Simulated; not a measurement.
**PdSb in the rocksalt structure**

The computed numbers are results of PBEsol, scalar-relativistic (no spin polarisation) in a plane-wave PAW code at 420 eV, 10×10×10 k-mesh, Gaussian smearing of 0.05 eV; PAW files: the program's generated set soft_2.

```xyz
2
Lattice="0.0000 2.7315 2.7315 2.7315 0.0000 2.7315 2.7315 2.7315 0.0000" Properties=species:S:1:pos:R:3 pbc="T T T"
Pd    2.7315    2.7315    2.7315
Sb    0.0000    0.0000    0.0000
```

This is a trial structure; measured cells of the compound in the Crystallography Open Database are in space group P63/mmc.

The run above is the reference. The same cell was run again with other input settings; several of them aren't fit for production, so the rows show the settings' effect and aren't properties of the material.

| keys changed | outcome | ΔE (meV/atom) | P (GPa) | gap on the mesh (eV) | cell moment (μB) | largest force component (eV/Å) | SCF iterations | rough core-seconds | new warnings |
| --- | --- | --- | --- | --- | --- | --- | --- | --- | --- |
| none (reference) | converged | 0.0 | 0.0 | metal | – | 0.000 | – | – | – |
| kpoints.mp_grid.grid: [10, 10, 10] → [15, 15, 15] | converged | -5.8 | 0.0 | metal | – | 0.000 | 6 | 9 | – |
| scf.lower_state_search: "full"; hamiltonian.xc: "pbesol" → "rpbe"; scf.occupations.method: "gaussian" → "cold"; scf.occupations.width: 0.05 → 0.01 | converged | – | 8.0 | metal | – | 0.000 | 5 | 5 | stability check not made |
| basis.ecutrho_ratio: 4 → 8; scf.initial_density.chi_scale: 0.1 | converged | 0.0 | 0.0 | metal | – | 0.000 | 8 | 5 | – |
| scf.occupations.method: "gaussian" → "cold"; scf.mixing.algorithm: "msr1"; scf.mixing.beta: 0.2; scf.mixing.ndim: 2 | converged | 0.1 | 0.0 | metal | – | 0.000 | 10 | 5 | – |

ΔE is the energy with the smearing extrapolated to zero. It is left out where the change alters the Hamiltonian or the spin treatment. The varied runs start from atomic densities (corrected by the program's trained start where that serves), with the default search for lower states unless a row changes it.

**Question.** What happens with these changes: hamiltonian.xc: "pbesol" → "r2scan"?

**Answer.** outcome converged, P (GPa) 3.1, gap on the mesh (eV) metal, largest force component (eV/Å) 0.000, SCF iterations 7, rough core-seconds 8, new warnings cutoff below recommended.

1 further run (cut off, refused for memory, with changed atoms or starts, or in doubt) is left out.

Of the reference: Scalar-relativistic only: spin–orbit splittings of the heavy atoms' levels are missing. The cell is a metal with an odd number of electrons, and spin polarisation wasn't tried.

Hardware for the timed runs behind this: 4 threads of Arm Neoverse N1. The hosts were shared, and the program was a development build.
